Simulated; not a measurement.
PbBrI as a Janus 1T monolayer, relaxed with r2SCAN. In-plane lattice: a = 4.538 Å, b = 4.538 Å, γ = 120.0°; thickness between the outer nuclei 3.51 Å. Around Pb lie 3 Br at 3.07 Å and 3 I at 3.25 Å; around Br lie 3 Pb at 3.07 Å; around I lie 3 Pb at 3.25 Å.

```xyz
3
Lattice="4.5375 0.0000 0.0000 -2.2688 3.9296 0.0000 0.0000 0.0000 30.4970" Properties=species:S:1:pos:R:3 pbc="T T F"
Pb    0.0000    0.0000    9.1090
Br    0.0000    2.6197   10.7013
I     2.2688    1.3099    7.1897
```
Two periodic directions, a and b.

5 runs of the program on this cell differ in the functional (and in the settings that go with it). Levels are in eV from each run's valence top; v1 is the last filled band, c1 the first empty one.

Run A, mean stress 0.0 N/m (compression positive):
```
point     v5     v3     v1    c1    c2    c3
    Γ  -1.52  -0.45  -0.38  4.17  5.43  5.43
    M  -2.15  -0.95  -0.51  5.01  6.16  6.33
    K  -2.63  -1.12  -0.04  5.69  6.11  6.41
```

Run B, mean stress +0.4 N/m (compression positive):
```
point     v5     v3     v1    c1    c2    c3
    Γ  -1.22  -0.37  -0.35  2.71  3.92  3.92
    M  -1.82  -0.76  -0.45  3.51  4.59  4.75
    K  -2.28  -0.90  -0.03  4.15  4.53  4.80
```

Run C, mean stress -0.2 N/m (compression positive):
```
point     v5     v3     v1    c1    c2    c3
    Γ  -1.56  -0.47  -0.38  4.43  5.67  5.67
    M  -2.19  -0.98  -0.51  5.27  6.41  6.60
    K  -2.67  -1.16  -0.04  5.96  6.39  6.67
```

Run D, mean stress -0.1 N/m (compression positive):
```
point     v5     v3     v1    c1    c2    c3
    Γ  -1.42  -0.42  -0.37  3.64  4.83  4.83
    M  -2.02  -0.89  -0.48  4.46  5.55  5.74
    K  -2.48  -1.05  -0.03  5.12  5.53  5.79
```

Run E, mean stress -1.5 N/m (compression positive):
```
point     v5     v3     v1    c1    c2    c3
    Γ  -1.19  -0.39  -0.32  2.52  3.81  3.81
    M  -1.82  -0.74  -0.47  3.37  4.49  4.65
    K  -2.30  -0.88  -0.03  4.04  4.41  4.70
```

Problem. Match the runs to LDA, PBE, r2SCANh, PBE0, r2SCAN0.

Solution. A is PBE0, B is PBE, C is r2SCAN0, D is r2SCANh, E is LDA. In order of the gap: LDA 2.52, PBE 2.71, r2SCANh 3.64, PBE0 4.17, r2SCAN0 4.43 eV.

Spin-unpolarised throughout. Whether this structure exists isn't addressed.

Spin-orbit coupling is left out; in compounds of Pb, Bi, Tl or Hg it can lower a gap by up to about 1 eV, split its edges or invert the bands.

The program warns that its thresholds are loose for a hybrid's stress.

Wall time of the runs with 3 atoms in the input: LDA single point, 3.7 s; PBE band structure, 6.5 s; PBE relaxation, 19 s; r2SCAN relaxation, 41 s; PBE0 single point, 5.8 min; r2SCANh single point, 6.3 min; r2SCAN0 single point, 7.2 min. They ran on 4 threads of Arm Neoverse V2. Launch command: `dft run input.yaml --threads 4 --pin off --max-ram 5529MiB --backend cpu --events-out ev --progress --plain --runs-dir out`. The times give a sense of scale, and aren't a controlled comparison. The hosts were shared with other jobs. The program was a development build.
